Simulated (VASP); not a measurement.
## VASP 6.6.1 run: MgSe

INCAR

```
NELM = 77
EDIFF = 1E-7
SIGMA = 0.02
NBANDS = 11
LCHARG = .FALSE.
ISPIN = 2
LWAVE = .FALSE.
LASPH = .TRUE.
IBRION = -1
MAGMOM = -0.5 0.5
ENCUT = 520
LREAL = .FALSE.
ISMEAR = -1
ISIF = 2
GGA = PE
NSW = 0
PREC = Accurate
```

KPOINTS

```
KPOINTS created by Atomic Simulation Environment
0
Gamma
8 8 8
0 0 0
```

POSCAR

```
Mg Se
 1.0000000000000000
     0.0000000000000000    2.9140706564999999    2.9140706564999999
     2.9140706564999999    0.0000000000000000    2.9140706564999999
     2.9140706564999999    2.9140706564999999    0.0000000000000000
 Mg  Se
   1   1
Cartesian
  0.0000000000000000  0.0000000000000000  0.0000000000000000
  1.4570353282499999  1.4570353282499999  1.4570353282499999
```

The recommended PBE PAW datasets give the neutral cell 8 valence electrons.

Command

```
mpirun -np 1 vasp_std
```

**Question.** Predict the outcome of this run.

**Answer.** It converged. Results: pressure 4.5 GPa; magnetic moment of the cell 0.00 μB.

OSZICAR

```
N       E                     dE             d eps       ncg     rms          rms(c)
DAV:   1     0.253052061028E+02    0.25305E+02   -0.32998E+03  1292   0.569E+02
DAV:   2    -0.600412223904E+01   -0.31309E+02   -0.29833E+02  1539   0.940E+01
DAV:   3    -0.775185866313E+01   -0.17477E+01   -0.17454E+01  1598   0.248E+01
DAV:   4    -0.776272031904E+01   -0.10862E-01   -0.10861E-01  1480   0.234E+00
DAV:   5    -0.776280972051E+01   -0.89401E-04   -0.89401E-04  1556   0.208E-01    0.322E+00
DAV:   6    -0.749380798238E+01    0.26900E+00   -0.72682E-01  1378   0.303E+00    0.195E+00
DAV:   7    -0.745731382515E+01    0.36494E-01   -0.25414E-01  1456   0.199E+00    0.105E+00
DAV:   8    -0.746155582949E+01   -0.42420E-02   -0.99428E-03  1378   0.602E-01    0.593E-01
DAV:   9    -0.746308100232E+01   -0.15252E-02   -0.18092E-03  1426   0.284E-01    0.110E-01
DAV:  10    -0.746328981874E+01   -0.20882E-03   -0.28044E-04  1459   0.924E-02    0.725E-02
DAV:  11    -0.746339039029E+01   -0.10057E-03   -0.13018E-04  1387   0.666E-02    0.323E-02
DAV:  12    -0.746341747206E+01   -0.27082E-04   -0.39298E-05  1459   0.398E-02    0.751E-03
DAV:  13    -0.746341887456E+01   -0.14025E-05   -0.15034E-06  1511   0.845E-03    0.333E-03
DAV:  14    -0.746341971538E+01   -0.84082E-06   -0.94096E-07  1459   0.486E-03    0.155E-03
DAV:  15    -0.746341978773E+01   -0.72348E-07   -0.16237E-07  1483   0.256E-03
   1 F= -.74634198E+01 E0= -.74634198E+01  d E =-.403246E-12  mag=    -0.0000
```

On sound settings PBE gives a gap of 2.91 eV on its mesh and a pressure of 4.5 GPa for the intended cell.

The VASP run behind this (2 atoms in its input) took 26 s (wall time) on one MPI rank of Intel Xeon Platinum 8488C. The host was shared with other jobs, which can slow a run.
